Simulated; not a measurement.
Relaxed sheet of WSe₂ (a trial structure of the 1H type):

```yaml
crystal:
  lattice:
    - [3.28569, 0.00000, 0.00000]
    - [-1.64284, 2.84549, 0.00000]
    - [0.00000, 0.00000, 32.00000]
  periodic: [true, true, false]
  atoms:
    - { symbol: W, position: [0.00000, 0.00000, 0.50000] }
    - { symbol: Se, position: [0.33333, 0.66667, 0.55264] }
    - { symbol: Se, position: [0.33333, 0.66667, 0.44736] }
```

Theory: DFT PBE+D3(BJ), scalar-relativistic, plane waves, PAW. Cutoff 420 eV; k points 12×12×1 on the computed 3-atom cell (Γ-centred); Gaussian smearing, width 0.02 eV; no spin polarisation. The sheet is isolated along c (Coulomb cut-off).

Atoms relax at each strain; stress is positive in compression. Unstrained: gap 1.65 eV, thickness 3.369 Å.

Question: Which strain in the plane gives ΔE (meV/cell) = 151.2, σxx (N/m) = 7.09, σyy (N/m) = 7.09?

Answer: Biaxial strain of -4 %. Stress that grows in proportion gives ΔE = ½σεA, with A = 9.35 Å² unstrained and both stresses added, so ε is about -3.7 %; positive stress means squeezing. The gap is then 1.42 eV.

Spin-orbit coupling is left out, which matters for the bands of heavy elements. Gaps are read on the k points sampled, so a band crossing between them can be missed.

Cost: 6 runs of about 10 core-minutes in all, on Intel Xeon Processor @ 2.70GHz (shared hosts).